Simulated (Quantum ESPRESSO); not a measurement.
Crystal: AlCl.

```xyz
2
Lattice="0.0000 2.8486 2.8486 2.8486 0.0000 2.8486 2.8486 2.8486 0.0000" Properties=species:S:1:pos:R:3 pbc="T T T"
Al    2.8486    2.8486    2.8486
Cl    0.0000    0.0000    0.0000
```

The cell was built by a generator and needn't be a form met in nature.

Base run:

```yaml
Program: Quantum ESPRESSO 7.5
Functional: PBEsol
Potentials_or_basis: GBRV 1.5 PBEsol
Cutoff: 612 eV
Density_cutoff: 4898 eV
k_mesh: 4 × 4 × 4, shifted
Occupations: fermi-dirac, width 0.05 eV
Spin: no spin polarisation
```

Its results: pressure 3.2 GPa.

**Question.** After a change of settings the same cell gave: pressure 0.8 GPa. Which change was it?
A. k mesh from 4 × 4 × 4, shifted to 6 × 6 × 6, shifted
B. k mesh from 4 × 4 × 4, shifted to 2 × 2 × 2, shifted
C. k mesh from 4 × 4 × 4, shifted to 8 × 8 × 8, shifted

**Answer.** B.

Caveats: some runs use coarse meshes; the cell is more than 3 GPa from zero pressure, which shifts response properties (some runs).

Time and hardware: 4 timed runs behind this (inputs of 2 atoms) took 19 s to 2 min of wall time each, on one thread of Intel Xeon Platinum 8488C (Sapphire Rapids). The hosts were shared with other jobs, which can slow a run.
